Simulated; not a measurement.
**SnF4 (I4/mmm): zero-pressure volume and bulk modulus with RPBE + D4**

An exercise on one series of results from a longer session: the logs are not shown, and one member is left open.

Computed with an electronic-structure code (DFT RPBE + D4, scalar-relativistic, plane waves, PAW, unless a step's input says otherwise).

2 further runs of the same task are left out: 1 that didn't finish, 1 set aside as unsound or not needed. Runs told in other sessions of the task aren't counted.

## The system as given

Symmetry: I4/mmm, No. 139, tetragonal system. Conventional cell: a = 4.103 Å, b = 4.103 Å, c = 7.727 Å, α = 90.00°, β = 90.00°, γ = 90.00°. Sn (site symmetry 4/mmm) has 6 F at 1.90 to 2.05 Å in its first shell of neighbours. F (site symmetry mmm) is surrounded by 2 Sn at 2.05 Å. F (site symmetry 4mm) is surrounded by 1 Sn at 1.90 Å.

Coordinates:

```xyz
5
Lattice="-2.0514 2.0514 3.8635 2.0514 -2.0514 3.8635 2.0514 2.0514 -3.8635" Properties=species:S:1:pos:R:3 pbc="T T T"
Sn    0.0000    0.0000    0.0000
F     0.0000    2.0514    0.0000
F     2.0514    0.0000    0.0000
F     0.0000    0.0000    1.9021
F     0.0000    0.0000    5.8249
```

At PBE, an earlier run found 4.03 GPa for this cell of 13.007 Å³/atom (8×8×8 mesh), gap on the mesh 3.27 eV. The cell is compressed at this level.

Set-up of the first run:

input.yaml reads:

```yaml
crystal:
  lattice:
    - [-2.0514354442, 2.0514354442, 3.8634751332]
    - [2.0514354442, -2.0514354442, 3.8634751332]
    - [2.0514354442, 2.0514354442, -3.8634751332]
  atoms:
    - { symbol: Sn, position: [0.0, 0.0, 0.0] }
    - { symbol: F, position: [0.5, 0.0, 0.5] }
    - { symbol: F, position: [0.0, 0.5, 0.5] }
    - { symbol: F, position: [0.2461623059, 0.2461623059, 0.0] }
    - { symbol: F, position: [0.7538376941, 0.7538376941, 0.0] }
basis:
  ecutwfc: 420
  ecutrho_ratio: 4
kpoints:
  mp_grid: { grid: [8, 8, 8] }
hamiltonian:
  xc: rpbe
  dispersion: d4
scf:
  occupations: { method: gaussian, width: 0.05 }
output:
  forces: true
  stress: true
  eigenvalues: true
relax:
  f_tol: 0.02
  max_steps: 40
  cell: { stress_tol: 0.2, fix: [volume] }
```

Launch:

```bash
$ dft run input.yaml --threads 4 --pin off --max-ram 8192MiB --backend cpu --events-out ev --progress --plain --runs-dir out
```

Steps of the session up to this table: At the given cell; Stepping to 13.259 Å³/atom; Stepping to 13.911 Å³/atom; Stepping to 14.006 Å³/atom; Stepping to 14.075 Å³/atom; Volume × 0.98 of the new zero; Volume × 1.02 of the new zero; Volume × 0.96 of the new zero; Volume × 1.04 of the new zero.

One table of the session follows, with a row left open; its other results are not shown here.

It belongs to the step «Energy and pressure against volume». 

| volume (Å³/atom) | energy (meV/atom) | pressure (GPa) |
| --- | --- | --- |
| 13.512 | 1.96 | 1.33 |
| 13.794 | 0.43 | 0.63 |
| 14.075 | 0.00 | -0.02 |
| 14.357 | ? | ? |
| 14.638 | 1.63 | -0.86 |

Q: Estimate the row for volume (Å³/atom) = 14.357 from the others.

Worked estimate for «energy (meV/atom)». A straight line through the neighbours (14.075, 0.00) and (14.638, 1.63) gives 0.00 + (1.63 − 0.00) × (14.357 − 14.075) / (14.638 − 14.075) = 0.82; a parabola fitted to 3 rows on both sides gives 0.40.

The run gave: energy (meV/atom): 0.47; pressure (GPa): -0.50. In «energy (meV/atom)» the line misses by +0.35 and the parabola by -0.07.

Run times: 10 of the runs behind this (inputs of 5 atoms) took 7.6 to 12 s of wall time each (median 7.8 s), on 4 threads of Arm Neoverse V1. Of these: PBE fixed-volume relaxation, 12 s. The hosts were shared, so the times are rough. The program was a development build.
